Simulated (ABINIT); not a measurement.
Runs of ABINIT 10.8.3 (patched build) on TiAs. It takes space group F-43m (No. 216, cubic). Conventional cell: a = 5.763 Å, b = 5.763 Å, c = 5.763 Å, α = 90.00°, β = 90.00°, γ = 90.00°. Around Ti (site symmetry -43m) lie 4 As at 2.50 Å. Around As (site symmetry -43m) lie 4 Ti at 2.50 Å. The cell was built by a generator and needn't be a form met in nature.

| task | level | potentials or basis | cell | k mesh | cutoff (eV) | cell freedom (optcell) | optimiser (ionmov) | cutoff smearing ecutsm (Ha) | force stop (Ha/bohr) | fine-grid cutoff | gap on the mesh (eV) | pressure (GPa) | relaxed volume (Å³/atom) |
| --- | --- | --- | --- | --- | --- | --- | --- | --- | --- | --- | --- | --- | --- |
| relaxation of cell and atoms | PBE+D3 | JTH PAW PBE v2.0 sp | relaxed | 6 × 6 × 6 | 408 | 2 | 2 | 0.5 | 2e-05 | 816.342 eV | none | 0.0 | 23.43 |
| phonons | PBE+D3(BJ) | JTH PAW PBE v2.0 | as given | 4 × 4 × 4, with 4 shifts | 408 | - | - | - | - | 816.342 eV | - | -2.7 | - |
| single point | PBE+D3(BJ) | JTH PAW PBE v2.0 | as given | 6 × 6 × 6 | 408 | - | - | - | - | 816.342 eV | none | (a) | - |
| relaxation of cell and atoms | PBE+D2 | SG15 NC PBE v1.2 | relaxed | 6 × 6 × 6 | 707 | 2 | 2 | 0.5 | 2e-05 | - | none | 0.0 | 23.01 |

Alike in all rows: no spin polarisation; smearing fermi-dirac 0.05 eV.

Task: Fill in the values left out.

Result: (a) -2.8.

Caveats: pairwise dispersion overbinds metals, which lowers pressure and volume (some runs); this set keeps more shells in the core, which shifts pressures and gaps (some runs); the mesh is coarse for a metal's response (some runs).

A k mesh can miss the band edges, and the runs leave out spin-orbit coupling on As.

A gap of «none» marks a metal or a gap under the smearing width.

Not every run made on this cell is shown here.

Wall time of the runs: PBE+D3(BJ) single point (2 atoms), 15 s; PBE+D3 cell relaxation (2 atoms), 36 s; PBE+D2 cell relaxation (2 atoms), 70 s; PBE+D3(BJ) phonon run, 3.8 min. They ran on one thread of Arm Neoverse V1. This isn't a like-for-like benchmark. The hosts were shared with other jobs, which can slow a run.
